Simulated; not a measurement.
The calculation used DFT PBE, scalar-relativistic, plane waves, PAW. All cells share a 420 eV cutoff and Γ-centred k meshes spaced at most about 0.3 Å⁻¹ (2π included). No spin polarisation.

Temperature and zero-point effects are left out.

Two forms of CaTiC6N6 were relaxed alike.

1.

```yaml
crystal:
  lattice:
    - [0.00000, 5.78237, 5.78237]
    - [5.78237, 0.00000, 5.78237]
    - [5.78237, 5.78237, 0.00000]
  atoms:
    - { symbol: Ca, position: [0.50000, 0.50000, 0.50000] }
    - { symbol: Ti, position: [0.00000, 0.00000, 0.00000] }
    - { symbol: C, position: [0.81397, 0.18603, 0.18603] }
    - { symbol: C, position: [0.18603, 0.81397, 0.18603] }
    - { symbol: C, position: [0.18603, 0.18603, 0.81397] }
    - { symbol: C, position: [0.18603, 0.81397, 0.81397] }
    - { symbol: C, position: [0.81397, 0.18603, 0.81397] }
    - { symbol: C, position: [0.81397, 0.81397, 0.18603] }
    - { symbol: N, position: [0.71300, 0.28701, 0.28701] }
    - { symbol: N, position: [0.28701, 0.71300, 0.28701] }
    - { symbol: N, position: [0.28701, 0.28701, 0.71300] }
    - { symbol: N, position: [0.28701, 0.71300, 0.71300] }
    - { symbol: N, position: [0.71300, 0.28701, 0.71300] }
    - { symbol: N, position: [0.71300, 0.71300, 0.28701] }
```

2.

```yaml
crystal:
  lattice:
    - [0.00000, 5.81534, 5.81534]
    - [5.81534, 0.00000, 5.81534]
    - [5.81534, 5.81534, 0.00000]
  atoms:
    - { symbol: Ca, position: [0.00000, 0.00000, 0.00000] }
    - { symbol: Ti, position: [0.50000, 0.50000, 0.50000] }
    - { symbol: C, position: [0.77622, 0.22378, 0.22378] }
    - { symbol: C, position: [0.22378, 0.77622, 0.22378] }
    - { symbol: C, position: [0.22378, 0.22378, 0.77622] }
    - { symbol: C, position: [0.22378, 0.77622, 0.77622] }
    - { symbol: C, position: [0.77622, 0.22378, 0.77622] }
    - { symbol: C, position: [0.77622, 0.77622, 0.22378] }
    - { symbol: N, position: [0.67517, 0.32483, 0.32483] }
    - { symbol: N, position: [0.32483, 0.67517, 0.32483] }
    - { symbol: N, position: [0.32483, 0.32483, 0.67517] }
    - { symbol: N, position: [0.32483, 0.67517, 0.67517] }
    - { symbol: N, position: [0.67517, 0.32483, 0.67517] }
    - { symbol: N, position: [0.67517, 0.67517, 0.32483] }
```

Task: Which placement of the atoms is lower in energy, and by how much?

Result: Cell 1 is lower, by 25 meV/atom. The two share one framework of sites and differ in which element sits where. Cell 1 has space group Fm-3m (No. 225), 27.6 Å³/atom and a gap of 2.40 eV on its mesh; cell 2 has space group Fm-3m (No. 225), 28.1 Å³/atom and a gap of 2.47 eV. The shortest distance is 1.17 Å (C–N) in cell 1 and 1.18 Å (C–N) in cell 2. Even the lower one lies +0.07 eV/atom against the reference forms of the elements (uncorrected), a margin that errors in the energy of the gaseous reference can exceed. In cell 1, Ca has 6 N at 2.46 Å; Ti is surrounded by 6 C at 2.15 Å; around C lie 1 N at 1.17 Å and 1 Ti at 2.15 Å; around N lie 1 C at 1.17 Å and 1 Ca at 2.46 Å. In cell 2, Ca is surrounded by 6 C at 2.60 Å; around Ti lie 6 N at 2.04 Å; C is surrounded by 1 N at 1.18 Å and 1 Ca at 2.60 Å; around N lie 1 C at 1.18 Å and 1 Ti at 2.04 Å. Both come from invented guesses.

Kohn–Sham gaps at this level usually fall short of measured ones. Cells relaxed within their symmetry can be saddle points.
